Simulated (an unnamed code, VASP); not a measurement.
One calculation of C3N4, two programs

```
C N
1.0
     3.45774    0.00000    0.00000
     0.00000    3.45774    0.00000
     0.00000    0.00000    3.45774
C N
3 4
Direct
  0.50000 0.50000 0.00000
  0.00000 0.50000 0.50000
  0.50000 0.00000 0.50000
  0.50000 0.50000 0.50000
  0.50000 0.00000 0.00000
  0.00000 0.50000 0.00000
  0.00000 0.00000 0.50000
```

Change from the starting cell: species swapped into the W3N4 type (Pm-3m, No. 221).

Alike in both runs: functional PBE; k mesh 12 × 12 × 12; occupations gaussian, width 0.1 eV; no spin polarisation.

The unnamed code relaxed the structure, and its values are those at the end. VASP's run is a single point on that final structure, the one shown.

|  | VASP | unnamed code |
| --- | --- | --- |
| version | VASP 6.6.1 | unnamed code |
| potentials or method | VASP PAW PBE potentials, release 64 (C, N) | scalar-relativistic, plane waves, PAW |
| plane-wave cutoff (eV) | 520 | 420 |
| valence electrons in the cell | 32 | 32 |

VASP gave:

| Item | Value |
| --- | --- |
| gap on the k mesh at the Fermi level (eV) | none |
| pressure (GPa) | -0.1 |

Which values does the unnamed code return?

gap on the k mesh at the Fermi level (eV): none; pressure (GPa): 0.0.

A gap of «none» marks a metal or a gap that the smearing closes. The functional is the same, so the differences come from potentials, cutoffs and numerics.

Time and hardware:

|  | unnamed code | VASP |
| --- | --- | --- |
| wall time | 30 s | not given |
| run on | 1 thread | 1 core |
| processor | Arm Neoverse V2 | Intel Xeon Platinum 8488C (Sapphire Rapids) |
| launch command | `dft run input.yaml --threads 1 --pin off --max-ram 2048MiB --backend cpu --events-out ev --progress --plain --runs-dir out` | `mpirun -np 1 vasp_std > vasp.out` |

Each run was timed once on a shared host, so it is rough. The unnamed code's time covers its whole relaxation, of 6 steps. The unnamed code was a development build. These times show the scale of the cost.
